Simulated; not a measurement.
# CoP (P4/mmm): reference runs

Reference runs on CoP: the cell as given and a disturbed copy, and energy against volume gives the equilibrium volume and stiffness.

Program: an electronic-structure code. These are calculated values, not measurements. Logs are shortened: lines on timing, memory, paths and dates and some standing lists are left out, and cuts for length are marked.

### 1 The crystal as given

It takes space group P4/mmm (No. 123, tetragonal). Conventional cell: a = 2.739 Å, b = 2.739 Å, c = 2.960 Å, α = 90.00°, β = 90.00°, γ = 90.00°. Co (site symmetry 4/mmm) is surrounded by 8 P at 2.44 Å and 4 Co at 2.74 Å. P (site symmetry 4/mmm) has 8 Co at 2.44 Å and 4 P at 2.74 Å as nearest neighbours.

The cell was built by a generator and needn't be a form met in nature.

### 2 Single point, PBE, collinear spin, ferromagnetic start

The input, input.yaml:

```yaml
crystal:
  lattice:
    - [2.73911, 0.0, 0.0]
    - [0.0, 2.73911, 0.0]
    - [0.0, 0.0, 2.96042]
  atoms:
    - { symbol: Co, position: [0.0, 0.0, 0.0], spin: 2.0 }
    - { symbol: P, position: [0.5, 0.5, 0.5] }
hamiltonian:
  xc: pbe
  pseudopotentials: { kind: paw }
magnetization:
  spin_polarized: true
kpoints:
  mp_grid: { grid: [10, 10, 9] }
scf:
  occupations: { method: fermi_dirac, width: 0.05 }
output:
  forces: true
  stress: true
  eigenvalues: true
  write_density: true
  write_potential: true
  elf: true
  volumetric_format: npy
```

Potentials or basis: built-in PAW.

On the command line:

```sh
$ dft run input.yaml --threads 2 --pin off --max-ram 5632MiB --backend cpu --events-out ev --progress --plain --runs-dir out
```

Standard output:

```text
Warning: RAYON_NUM_THREADS=2 ignored (pool sized by the plan → 2); use --threads N
Engine: dft, x86_64-unknown-linux-gnu
Pseudopotentials: kind: paw
Pseudopotential: Co, paw, valence charge 17, recommended cutoff 420 eV (normal), Co.paw
Pseudopotential: P, paw, valence charge 5, recommended cutoff 420 eV (normal), P.paw
Functional definition: PBE
  parameter kappa = 0.804
  parameter beta = 0.06672455060314922
  exchange = pbe_x(kappa = kappa, mu = beta*pi^2/3)
  correlation = pbe_c(beta = beta)
Crystal: 2 atoms, lattice volume = 22.211 Å³
Basis set: ecut = 420 eV, 453 PW (Γ), exchange–correlation on 40×40×40 points (8 copies of the dense FFT grid, shifted against one another)
Bands: 16, of which v1, the nominal top of the filled ones, is band 11 counted from 1 (10 counted from 0)
Symmetry: 16 space group operations
Space group: P4/mmm (ITA 123), of the structure as read, at distance tolerance 2.8e-5 Å
Magnetic group: BNS 123.339 (UNI 999), of the structure as read, at distance tolerance 2.8e-5 Å
k-points: 105 of 900
Non-local potential: Co, projectors of the file, l = 0: 3, l = 1: 2, l = 2: 3, l = 3: 1
Non-local potential: P, projectors of the file, l = 0: 2, l = 1: 2, l = 2: 2
PAW form: soft (Blöchl's): semilocal exchange-correlation on the pseudo side does not see the compensation charge
PAW one-centre angular grid: Co, 590 points (default); XC on 64 Gauss nodes
PAW one-centre angular grid: P, 110 points (default); XC on 64 Gauss nodes
Initial density: superposition of atomic densities (chi_scale 0.1, normalization cell)
Starting moments: Σ|m| = 2 μB on 1 of 2 sites
Initial wavefunctions: pseudopotential atomic-orbital guess
Functional: x = pbe(κ = 0.804, μ = 0.2195149727645171), c = pbe(β = 0.06672455060314922)
SCF iter   1: F=—  HF=-5880.897790 eV  |F-HF|=—  |Δ(HF+E_count)|=         —  Δρ=9.68e-2 (↑9.68e-2 ↓3.04e-2)  dr2=8.57e-1  dr2_m=7.11e-1  M=1.181 μB ∫|m|=1.291 μB  β_m=0.30  ethr=3.10e-3  ⟨swp⟩=4.4  Hψ=16131  notcnv=0
Mixer restart at iter 1: flushing history
preconditioner: auto → none  [metal: Δε(μ)=0.012 eV  Ē_g=9.690 eV  σ=0.050 eV  W_gap=0.06  n_scr=6 (ndim 8)  ℏωp=29.5 eV  f_vac=0.000  D(μ)=1.32/eV (n_scr^D=18)  sad-step TF]
SCF iter   2: F=—  HF=-5880.603165 eV  |F-HF|=—  |Δ(HF+E_count)|=   2.95e-1  Δρ=6.14e-2 (↑4.79e-2 ↓6.14e-2)  dr2=1.08e-1  dr2_m=5.89e-1  M=1.060 μB ∫|m|=1.162 μB  β_m=0.47  ethr=3.10e-3  ⟨swp⟩=2.4  Hψ=6380  notcnv=0  defer=45
SCF iter   3: F=—  HF=-5881.392013 eV  |F-HF|=—  |Δ(HF+E_count)|=   7.89e-1  Δρ=4.76e-2 (↑4.05e-2 ↓4.76e-2)  dr2=3.42e-2  dr2_m=3.90e-1  M=0.928 μB ∫|m|=1.027 μB  β_m=0.20  ethr=4.89e-4  ⟨swp⟩=2.9  Hψ=6266  notcnv=0  defer=46
SCF iter   4: F=—  HF=-5881.744687 eV  |F-HF|=—  |Δ(HF+E_count)|=   3.53e-1  Δρ=3.84e-2 (↑3.84e-2 ↓3.59e-2)  dr2=6.52e-3  dr2_m=2.78e-1  M=0.789 μB ∫|m|=0.886 μB  β_m=0.32  ethr=1.55e-4  ⟨swp⟩=2.6  Hψ=7434  notcnv=0  defer=50
SCF iter   5: F=—  HF=-5881.992025 eV  |F-HF|=—  |Δ(HF+E_count)|=   2.47e-1  Δρ=2.38e-2 (↑2.38e-2 ↓4.42e-3)  dr2=1.05e-1  dr2_m=2.27e-2  M=0.507 μB ∫|m|=0.588 μB  β_m=0.60  ethr=2.96e-5  ⟨swp⟩=3.3  Hψ=8771  notcnv=0  defer=50
SCF iter   6: F=—  HF=-5881.972073 eV  |F-HF|=—  |Δ(HF+E_count)|=   2.00e-2  Δρ=3.68e-3 (↑2.05e-3 ↓3.68e-3)  dr2=1.49e-3  dr2_m=1.20e-3  M=0.428 μB ∫|m|=0.489 μB  β_m=0.80  ethr=2.96e-5  ⟨swp⟩=2.0  Hψ=8305  notcnv=0  defer=53
SCF iter   7: F=—  HF=-5881.976574 eV  |F-HF|=—  |Δ(HF+E_count)|=   4.50e-3  Δρ=4.10e-3 (↑1.67e-3 ↓4.10e-3)  dr2=1.05e-3  dr2_m=1.65e-3  M=0.424 μB ∫|m|=0.479 μB  β_m=0.83  ethr=6.78e-6  ⟨swp⟩=2.0  Hψ=6654  notcnv=0  defer=55
SCF iter   8: F=—  HF=-5881.976635 eV  |F-HF|=—  |Δ(HF+E_count)|=   6.06e-5  Δρ=7.67e-4 (↑4.58e-4 ↓7.67e-4)  dr2=2.75e-5  dr2_m=7.43e-5  M=0.410 μB ∫|m|=0.460 μB  β_m=0.76  ethr=4.79e-6  ⟨swp⟩=2.1  Hψ=4933  notcnv=0  defer=55
SCF iter   9: F=—  HF=-5881.976627 eV  |F-HF|=—  |Δ(HF+E_count)|=   7.76e-6  Δρ=1.53e-4 (↑1.53e-4 ↓1.19e-4)  dr2=9.01e-6  dr2_m=8.91e-7  M=0.411 μB ∫|m|=0.461 μB  β_m=0.77  ethr=1.25e-7  ⟨swp⟩=2.2  Hψ=4712  notcnv=0  defer=55
SCF iter  10: F=—  HF=-5881.976627 eV  |F-HF|=—  |Δ(HF+E_count)|=   4.98e-7  Δρ=1.04e-4 (↑1.04e-4 ↓5.76e-5)  dr2=2.75e-6  dr2_m=4.49e-7  M=0.411 μB ∫|m|=0.461 μB  β_m=0.89  ethr=4.09e-8  ⟨swp⟩=1.0  Hψ=3363  notcnv=0  defer=55
SCF iter  11: F=—  HF=-5881.976627 eV  |F-HF|=—  |Δ(HF+E_count)|=   1.05e-7  Δρ=3.89e-5 (↑1.31e-5 ↓3.89e-5)  dr2=5.06e-7  dr2_m=4.06e-8  M=0.411 μB ∫|m|=0.461 μB  β_m=0.84  ethr=1.25e-8  ⟨swp⟩=1.6  Hψ=3699  notcnv=0  defer=55
SCF iter  12: F=—  HF=-5881.976627 eV  |F-HF|=—  |Δ(HF+E_count)|=   3.37e-8  Δρ=8.67e-6 (↑2.48e-6 ↓8.67e-6)  dr2=8.04e-9  dr2_m=6.00e-9  M=0.411 μB ∫|m|=0.461 μB  β_m=0.92  ethr=2.30e-9  ⟨swp⟩=2.2  Hψ=4304  notcnv=0  defer=55
SCF iter  13: F=-5881.976627 eV  HF=-5881.976627 eV  |F-HF|=1.39e-9  |Δ(HF+E_count)|=   3.30e-9  Δρ=2.16e-6 (↑1.10e-6 ↓2.16e-6)  dr2=1.45e-9  dr2_m=6.65e-11  M=0.411 μB ∫|m|=0.461 μB  ethr=3.65e-11  ⟨swp⟩=6.1  Hψ=18125  notcnv=0
SCF 1 converged in 13 iterations: F = -5881.976627 eV  dr2 = 1.45e-9
SCF converged after 13 iterations
Magnetization: 0.4108 μB (11.2054 up, 10.7946 down)
Absolute magnetization: 0.4608 μB (∫|ρ↑−ρ↓|, with the PAW one-centre terms)
Spin contamination: 0.0061 ħ² per cell (⟨S²⟩ above its minimum at these occupations)
Per-site moments (μB) at R_I (Å): [(0.42712374277802007, 1.005551431920826), (0.0028606042996520246, 1.005551431920826)]
Free energy (F): -5881.976627 eV
Harris-Foulkes:  -5881.976627 eV  (|F-HF|=1.39e-9)
Internal energy: -5881.958454 eV  (E = F + TS)
E sigma→0 (E₀):  -5881.967540 eV
Entropy (-TS):   -0.018174 eV (-9.087 meV/atom)
Fermi energy:    17.218629 eV
--- Per-component energies (eV) ---
  E_band       = -223.420218
  E_kinetic    = 528.715104
  E_local      = -3454.178983  (includes V_loc(G=0)·N_el)
  E_nonlocal   = 491.891267
  E_hartree    = 1489.751530
  E_xc         = -222.093991
  E_vxc        = -268.269176  (∫ρ·V_xc dr)
  E_paw        = -2087.211909  (= ΣΔE_a)
  E_vpaw       = -501.084468  (= ΣTr[D̂ρ^β])
  E_aug_tail   = 0.000085  (compensation charges beyond the density's cutoff)
  E_ewald      = -2628.831557
  E_smearing   = -0.018174  (= −TS)
  E_closure    = 0.000000  (closes the sum)
  Σ components = -5881.976627   (vs F -5881.976627, Δ=0.00e0)
--- Forces (eV/Å), atoms counted from 1 ---
  atom   1  Co     0.00000000     0.00000000     0.00000000
  atom   2  P      0.00000000     0.00000000     0.00000000
  max |Σ_I F_I| component: 3.16e-30 eV/Å
--- Stress (GPa, compression-positive) ---
        0.016822       0.000000       0.000000
        0.000000       0.016822       0.000000
        0.000000       0.000000      -0.083594
  P = ⅓ Tr σ = -0.0167 GPa (-0.167 kbar)
--- Band table (eV; the first three rows and the last of 210) ---
  k-point 0 ↑: bands = ["-78.1156", "-41.4460", "-41.4460", "-41.3289", "1.4258", "13.4264", "13.4491", "15.7534", "15.7534", "16.0015", "16.3425", "18.5365", "18.5365", "23.4937", "24.3606", "25.9620"]
  k-point 1 ↑: bands = ["-78.1153", "-41.4457", "-41.4457", "-41.3323", "1.6132", "12.8924", "13.4859", "15.5182", "15.5182", "15.9922", "16.0127", "18.9423", "18.9423", "24.2697", "24.7462", "26.0868"]
  k-point 2 ↑: bands = ["-78.1149", "-41.4451", "-41.4451", "-41.3408", "2.1568", "11.2967", "13.6419", "15.0739", "15.0739", "15.8514", "16.0411", "19.8877", "19.8877", "24.0262", "26.0630", "27.7968"]
  k-point 104 ↓: bands = ["-77.5944", "-40.9663", "-40.9663", "-40.9281", "9.9107", "10.6166", "10.6166", "11.5193", "16.6836", "17.2509", "18.1947", "18.1947", "18.5533", "20.0322", "20.0322", "20.0996"]
```

rho_z.tsv:

```text
# z_ang	rho[e/angstrom^3]	rho_spin[e/angstrom^3]
# format = dft-planar-average/11
# lattice	2.739110000	0.000000000	0.000000000
# lattice	0.000000000	2.739110000	0.000000000
# lattice	0.000000000	0.000000000	2.960420000
# sites	2
# site	27	0.000000000	0.000000000	0.000000000
# site	15	1.369555000	1.369555000	1.480210000
0.000000	3.097385e0	1.005766e-1
0.148021	2.624734e0	7.640339e-2
0.296042	1.698185e0	3.665395e-2
0.444063	9.924899e-1	1.450829e-2
0.592084	6.382065e-1	5.468795e-3
0.740105	4.989143e-1	1.316166e-3
[... 12 lines left out ...]
2.664378	1.698185e0	3.665395e-2
2.812399	2.624734e0	7.640339e-2
```

Wall time 9.9 s (2 threads of Intel Xeon at 2.50GHz (Skylake/Cascade Lake), shared host); peak memory 0.39 GiB.

Results:

```
Free energy            : -5881.9766 eV
Pressure               : 0.0 GPa
Band gap on the k mesh : none (metal or under the smearing width)
Net moment             : 0.41 μB per cell
Absolute moment        : 0.46 μB per cell
Site moments           : Co +0.43; P +0.00 μB
```

Levels at points of the mesh, in eV from the Fermi level:
Spin up:
```csv
k point,band 8,band 9,band 10,band 11,band 12,band 13,band 14,band 15
"(0.00, 0.00, 0.00)",-1.47,-1.47,-1.22,-0.88,1.32,1.32,6.28,7.14
"(0.00, -0.50, 0.00)",-2.97,-2.65,-1.28,-0.48,4.25,5.26,6.06,7.45
"(-0.50, -0.50, 0.00)",-3.68,-2.45,-2.45,-0.77,-0.12,2.22,3.15,11.47
```
Spin down:
| k point | band 9 | band 10 | band 11 | band 12 | band 13 | band 14 |
| --- | --- | --- | --- | --- | --- | --- |
| (0.00, 0.00, 0.00) | -1.12 | -0.94 | -0.89 | 1.33 | 1.33 | 6.43 |
| (0.00, -0.50, 0.00) | -2.44 | -0.92 | 0.17 | 4.39 | 5.34 | 6.05 |
| (-0.50, -0.50, 0.00) | -2.15 | -2.15 | 0.01 | 0.12 | 2.50 | 3.13 |

Caveat: a cell with one magnetic atom can't hold antiferromagnetic order, which such compounds often take.

### 3 Single point, PBE, collinear spin, ferromagnetic start (atoms moved at random, drawn with an rms of 0.05 Å)

The input, input.yaml:

```yaml
crystal:
  lattice:
    - [2.73911, 0.0, 0.0]
    - [0.0, 2.73911, 0.0]
    - [0.0, 0.0, 2.96042]
  atoms:
    - { symbol: Co, position: [-0.004115, 0.007088, -0.002966], spin: 2.0 }
    - { symbol: P, position: [0.481264, 0.509081, 0.488953] }
hamiltonian:
  xc: pbe
  pseudopotentials: { kind: paw }
magnetization:
  spin_polarized: true
kpoints:
  mp_grid: { grid: [10, 10, 9] }
scf:
  occupations: { method: fermi_dirac, width: 0.05 }
output:
  forces: true
  stress: true
  eigenvalues: true
```

Potentials or basis: built-in PAW.

On the command line:

```sh
$ dft run input.yaml --threads 2 --pin off --max-ram 5632MiB --backend cpu --events-out ev --progress --plain --runs-dir out
```

Standard output:

```text
Warning: RAYON_NUM_THREADS=2 ignored (pool sized by the plan → 2); use --threads N
[... 9 set-up lines as earlier in the session ...]
Crystal: 2 atoms, lattice volume = 22.211 Å³
Basis set: ecut = 420 eV, 453 PW (Γ), exchange–correlation on 40×40×40 points (8 copies of the dense FFT grid, shifted against one another)
Bands: 16, of which v1, the nominal top of the filled ones, is band 11 counted from 1 (10 counted from 0)
Symmetry: 1 space group operations
Space group: P1 (ITA 1), of the structure as read, at distance tolerance 2.8e-5 Å
Magnetic group: BNS 1.1 (UNI 1), of the structure as read, at distance tolerance 2.8e-5 Å
k-points: 452 of 900 (time reversal used)
[... 6 set-up lines as earlier in the session ...]
Starting moments: Σ|m| = 2 μB on 1 of 2 sites
[... 19 lines left out ...]
SCF converged after 13 iterations
Magnetization: 0.4092 μB (11.2046 up, 10.7954 down)
Absolute magnetization: 0.4587 μB (∫|ρ↑−ρ↓|, with the PAW one-centre terms)
Spin contamination: 0.0061 ħ² per cell (⟨S²⟩ above its minimum at these occupations)
Per-site moments (μB) at R_I (Å): [(0.42470067893253743, 0.9890642664330228), (0.0033291718802287303, 0.9890642664330228)]
Free energy (F): -5881.975844 eV
Harris-Foulkes:  -5881.975844 eV  (|F-HF|=1.32e-8)
Internal energy: -5881.957628 eV  (E = F + TS)
E sigma→0 (E₀):  -5881.966736 eV
Entropy (-TS):   -0.018216 eV (-9.108 meV/atom)
Fermi energy:    17.216219 eV
--- Per-component energies (eV) ---
  E_band       = -223.466131
  E_kinetic    = 528.762772
  E_local      = -3454.658584  (includes V_loc(G=0)·N_el)
  E_nonlocal   = 491.887949
  E_hartree    = 1489.959547
  E_xc         = -222.107073
  E_vxc        = -268.286356  (∫ρ·V_xc dr)
  E_paw        = -2087.219006  (= ΣΔE_a)
  E_vpaw       = -501.100514  (= ΣTr[D̂ρ^β])
  E_aug_tail   = 0.000084  (compensation charges beyond the density's cutoff)
  E_ewald      = -2628.583317
  E_smearing   = -0.018216  (= −TS)
  E_closure    = 0.000000  (closes the sum)
  Σ components = -5881.975844   (vs F -5881.975844, Δ=0.00e0)
--- Forces (eV/Å), atoms counted from 1 ---
  atom   1  Co    -0.02514450     0.00353912    -0.02468589
  atom   2  P      0.02514958    -0.00353981     0.02469135
  max |Σ_I F_I| component: 5.46e-6 eV/Å
--- Stress (GPa, compression-positive) ---
        0.136090      -0.029330       0.176670
       -0.029330       0.167497      -0.024284
        0.176670      -0.024284       0.059803
  P = ⅓ Tr σ = 0.1211 GPa (1.211 kbar)
--- Band table (eV; the first three rows and the last of 904) ---
  k-point 0 ↑: bands = ["-78.1161", "-41.4464", "-41.4459", "-41.3305", "1.4252", "13.4217", "13.4415", "15.7345", "15.7483", "15.9975", "16.3655", "18.5410", "18.5506", "23.4910", "24.3561", "25.9518"]
  k-point 1 ↑: bands = ["-78.1158", "-41.4461", "-41.4457", "-41.3339", "1.6126", "12.8863", "13.4813", "15.5094", "15.5131", "16.0021", "16.0102", "18.9461", "18.9558", "24.2654", "24.7437", "26.0759"]
  k-point 2 ↑: bands = ["-78.1154", "-41.4455", "-41.4450", "-41.3424", "2.1562", "11.2941", "13.6378", "15.0681", "15.0757", "15.8499", "16.0388", "19.8905", "19.8954", "24.0234", "26.0558", "27.7865"]
  k-point 451 ↓: bands = ["-77.5973", "-40.9696", "-40.9685", "-40.9317", "9.8881", "10.6159", "10.6228", "11.5328", "16.6782", "17.2471", "18.1807", "18.1861", "18.5534", "19.9839", "20.0456", "20.1625"]
```

It took 47 s on 2 threads of Intel Xeon at 2.50GHz (Skylake/Cascade Lake), shared host; peak memory 0.65 GiB.

Results:

```yaml
Free_energy: -5881.9758 eV
Pressure: 0.1 GPa
Largest_force: 0.035 eV/Å
Band_gap_on_the_k_mesh: none (metal or under the smearing width)
Net_moment: 0.41 μB per cell
Absolute_moment: 0.46 μB per cell
Site_moments: Co +0.42; P +0.00 μB
```

Forces on the atoms (eV/Å):
```
Co  -0.025  0.004 -0.025
P    0.025 -0.004  0.025
```

Stress tensor (GPa, compression positive):
```
 0.14 -0.03  0.18
-0.03  0.17 -0.02
 0.18 -0.02  0.06
```

Caveat: a cell with one magnetic atom can't hold antiferromagnetic order, which such compounds often take.

### 4 Single point, PBE, collinear spin, ferromagnetic start, 10.44 Å³/atom (volume scaled by 0.94)

The input, input.yaml:

```yaml
crystal:
  lattice:
    - [2.6831941062, 0.0, 0.0]
    - [0.0, 2.6831941062, 0.0]
    - [0.0, 0.0, 2.899986308]
  atoms:
    - { symbol: Co, position: [0.0, 0.0, 0.0], spin: 2.0 }
    - { symbol: P, position: [0.5, 0.5, 0.5] }
hamiltonian:
  xc: pbe
  pseudopotentials: { kind: paw }
magnetization:
  spin_polarized: true
kpoints:
  mp_grid: { grid: [10, 10, 9] }
scf:
  occupations: { method: fermi_dirac, width: 0.05 }
output:
  forces: true
  stress: true
  eigenvalues: true
  write_density: true
  write_potential: true
  elf: true
  volumetric_format: npy
```

On the command line:

```sh
$ dft run input.yaml --threads 2 --pin off --max-ram 5632MiB --backend cpu --events-out ev --progress --plain --runs-dir out
```

Run time: 10 s. Hardware: 2 threads of Intel Xeon at 2.50GHz (Skylake/Cascade Lake), shared host; peak memory 0.39 GiB.

The run converged. Its results:

```yaml
Free_energy: -5881.9272 eV
Pressure: 12.5 GPa
Band_gap_on_the_k_mesh: none (metal or under the smearing width)
Net_moment: 0.26 μB per cell
Absolute_moment: 0.29 μB per cell
Site_moments: Co +0.26; P +0.01 μB
```

### 5 Single point, PBE, collinear spin, ferromagnetic start, 10.66 Å³/atom (volume scaled by 0.96)

Edit input.yaml of step 4 so:

```diff
@@ -2,5 +2,5 @@
   lattice:
-    - [2.6831941062, 0.0, 0.0]
-    - [0.0, 2.6831941062, 0.0]
-    - [0.0, 0.0, 2.899986308]
+    - [2.702090462, 0.0, 0.0]
+    - [0.0, 2.702090462, 0.0]
+    - [0.0, 0.0, 2.9204094196]
   atoms:
@@ -21,5 +21 @@
   eigenvalues: true
-  write_density: true
-  write_potential: true
-  elf: true
-  volumetric_format: npy
```

On the command line:

```sh
$ dft run input.yaml --threads 2 --pin off --max-ram 5632MiB --backend cpu --events-out ev --progress --plain --runs-dir out
```

Wall time 8.6 s (2 threads of Intel Xeon at 2.50GHz (Skylake/Cascade Lake), shared host); peak memory 0.38 GiB.

It converged, with:

* Free energy: -5881.9555 eV
* Pressure: 7.9 GPa
* Band gap on the k mesh: none (metal or under the smearing width)
* Net moment: 0.32 μB per cell
* Absolute moment: 0.35 μB per cell
* Site moments: Co +0.32; P +0.01 μB

### 6 Single point, PBE, collinear spin, ferromagnetic start, 10.88 Å³/atom (volume scaled by 0.98)

Edit input.yaml of step 5 so:

```diff
@@ -2,5 +2,5 @@
   lattice:
-    - [2.702090462, 0.0, 0.0]
-    - [0.0, 2.702090462, 0.0]
-    - [0.0, 0.0, 2.9204094196]
+    - [2.7207261575, 0.0, 0.0]
+    - [0.0, 2.7207261575, 0.0]
+    - [0.0, 0.0, 2.9405508107]
   atoms:
```

Potentials or basis: built-in PAW.

On the command line:

```sh
$ dft run input.yaml --threads 2 --pin off --max-ram 5632MiB --backend cpu --events-out ev --progress --plain --runs-dir out
```

Run time: 8.3 s. Hardware: 2 threads of Intel Xeon at 2.50GHz (Skylake/Cascade Lake), shared host; peak memory 0.39 GiB.

It converged, with:

```
Free energy            : -5881.9715 eV
Pressure               : 3.8 GPa
Band gap on the k mesh : none (metal or under the smearing width)
Net moment             : 0.37 μB per cell
Absolute moment        : 0.41 μB per cell
Site moments           : Co +0.38; P +0.01 μB
```

### 7 Single point, PBE, collinear spin, ferromagnetic start, 11.11 Å³/atom

Edit input.yaml of step 6 so:

```diff
@@ -2,5 +2,5 @@
   lattice:
-    - [2.7207261575, 0.0, 0.0]
-    - [0.0, 2.7207261575, 0.0]
-    - [0.0, 0.0, 2.9405508107]
+    - [2.73911, 0.0, 0.0]
+    - [0.0, 2.73911, 0.0]
+    - [0.0, 0.0, 2.96042]
   atoms:
@@ -21 +21,5 @@
   eigenvalues: true
+  write_density: true
+  write_potential: true
+  elf: true
+  volumetric_format: npy
```

On the command line:

```sh
$ dft run input.yaml --threads 2 --pin off --max-ram 5632MiB --backend cpu --events-out ev --progress --plain --runs-dir out
```

It took 11 s on 2 threads of Intel Xeon at 2.50GHz (Skylake/Cascade Lake), shared host; peak memory 0.39 GiB.

It converged, with:

- Free energy: -5881.9766 eV
- Pressure: 0.0 GPa
- Band gap on the k mesh: none (metal or under the smearing width)
- Net moment: 0.41 μB per cell
- Absolute moment: 0.46 μB per cell
- Site moments: Co +0.43; P +0.00 μB

Caveat: a cell with one magnetic atom can't hold antiferromagnetic order, which such compounds often take.

### 8 Single point, PBE, collinear spin, ferromagnetic start, 11.33 Å³/atom (volume scaled by 1.02)

Edit input.yaml of step 7 so:

```diff
@@ -2,5 +2,5 @@
   lattice:
-    - [2.73911, 0.0, 0.0]
-    - [0.0, 2.73911, 0.0]
-    - [0.0, 0.0, 2.96042]
+    - [2.75725033, 0.0, 0.0]
+    - [0.0, 2.75725033, 0.0]
+    - [0.0, 0.0, 2.9800260018]
   atoms:
@@ -21,5 +21 @@
   eigenvalues: true
-  write_density: true
-  write_potential: true
-  elf: true
-  volumetric_format: npy
```

On the command line:

```sh
$ dft run input.yaml --threads 2 --pin off --max-ram 5632MiB --backend cpu --events-out ev --progress --plain --runs-dir out
```

Wall time 9.6 s (2 threads of Intel Xeon at 2.50GHz (Skylake/Cascade Lake), shared host); peak memory 0.38 GiB.

The run converged. Its results:

```yaml
Free_energy: -5881.9718 eV
Pressure: -3.4 GPa
Band_gap_on_the_k_mesh: none (metal or under the smearing width)
Net_moment: 0.46 μB per cell
Absolute_moment: 0.52 μB per cell
Site_moments: Co +0.48; P +0.00 μB
```

Caveat: a cell with one magnetic atom can't hold antiferromagnetic order, which such compounds often take.

(Continued in part 2 of 2.)
